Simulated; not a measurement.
Level of theory: DFT PBE, scalar-relativistic, plane waves, PAW. Settings: cutoff 420 eV, Γ-centred meshes spaced at most about 0.3 Å⁻¹, and about 0.25 Å⁻¹ or finer for metals (2π included), Gaussian smearing. No spin polarisation in the final relaxations.

Temperature and zero-point effects are left out.

Compare these two cells of Be2Se3, each relaxed at this level.

A. Space group P-3m1 (No. 164), trigonal, a = 4.584 Å, c = 4.804 Å. Around Be lie 2 Se at 2.37–2.44 Å, 3 Se at 2.65 Å and 3 Se at 2.86 Å; Se on a site of symmetry -3m is surrounded by 6 Be at 2.86 Å and 6 Se at 2.94 Å; around Se on a site of symmetry 3m lie 2 Be at 2.37–2.44 Å, 3 Be at 2.65 Å and 3 Se at 2.94 Å.

B. Space group P-4m2 (No. 115), tetragonal, a = 3.293 Å, c = 8.011 Å. Around Be lie 6 Se at 2.38–2.50 Å; Se on a site of symmetry -4m2 is surrounded by 4 Be at 2.38 Å; Se on a site of symmetry 2mm has 4 Be at 2.50 Å.

Question: Which is lower in energy, and by how much?

Answer: B is lower, by 249 meV/atom. A has space group P-3m1 (No. 164), 17.5 Å³/atom and no gap on its mesh; B has space group P-4m2 (No. 115), 17.4 Å³/atom and no gap. Counting Se atoms around Be (those within 1.25 times the shortest such distance or 1.15 times the sum of covalent radii, 1.27 where that leaves under three), A has Be 8 and B has Be 6. Even the lower one lies +0.05 eV/atom against the reference forms of the elements (uncorrected), so neither is stable at this level. Both come from invented guesses. A third cell relaxed alike, in P-62m, lies 0.32 eV/atom below the lower of the two.

Weakly bound directions are ill-defined at this level, which has no dispersion term (P-4m2), and this can change margins and order among such cells. A magnetic state wasn't ruled out in cells without spin, among them P-4m2. Cells relaxed within their symmetry can be saddle points.

B is clearly the better of the two guesses, but both fit beryllium poorly. Be²⁺ is very small and favours four selenium neighbours in sp³-like bonding; here even the shortest Be–Se contacts are longer than in ordinary tetrahedral BeSe. With nearly equal volumes, packing density hardly explains the preference. More probably, B gains by holding six Se at 2.38–2.50 Å, whereas most of the Be–Se contacts in A are stretched well beyond that.

The missing gap follows from electron counting. Two Be supply four electrons, while three separate selenide ions need six, which leaves holes in the Se 4p band. One Se–Se single bond per formula unit would remove them, but the 2.94 Å contacts in A are too long for such bonds and suggest only weak, delocalised interaction.

The P-62m cell falls below the elements, so the positive energy of B doesn't rule out the composition; the decisive test would be against BeSe plus selenium.

Cost: 3 of the runs behind this (PBE cell relaxation; inputs of 5 atoms) took 2.2 to 13 min of wall time each, on one thread of AMD EPYC (Zen 3). Launch command: `dft run input.yaml --threads 1 --pin off --max-ram 2560MiB --backend cpu --events-out ev --progress --plain --runs-dir out`. The hosts were shared, and the program was a development build.
